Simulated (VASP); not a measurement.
CrTe:

```xyz
2
Lattice="3.5592 0.0000 0.0000 0.0000 3.5592 0.0000 0.0000 0.0000 3.5592" Properties=species:S:1:pos:R:3 pbc="T T T"
Cr    0.0000    0.0000    0.0000
Te    1.7796    1.7796    1.7796
```

The cell comes from a database or a generator and needn't be the stable form of this composition.

Base run:

| Item | Value |
| --- | --- |
| Program | VASP 6.6.1 |
| Functional | LDA |
| Potentials or basis | VASP PAW LDA potentials, release 64 (Cr_pv, Te) |
| Cutoff | 520 eV |
| k mesh | 6 × 6 × 6 |
| Occupations | fermi-dirac, width 0.05 eV |
| Spin | collinear spin, ferromagnetic start |
| Starting moments | [3.0, 0.0] μB |

Its results: net moment 3.82 μB per cell; site moments Cr +3.62; Te -0.17 μB.

The run is repeated on the same cell with these changes: hubbard terms from none to Cr d U = 2 eV. What comes out?

Net moment 4.05 μB per cell; site moments Cr +3.88; Te -0.24 μB.

Caveats: a cell with one magnetic atom can't hold antiferromagnetic order, which such compounds often take; the U is typed as a test and isn't derived for this compound (some runs).

Of two timed runs behind this (inputs of 2 atoms), the shorter needed 57 s of wall time and the longer 62 s, on one MPI rank of AMD EPYC 7R43 (Zen 3). Launch command: `mpirun -np 1 vasp_std > vasp.out`. The hosts were shared with other jobs, which can slow a run.
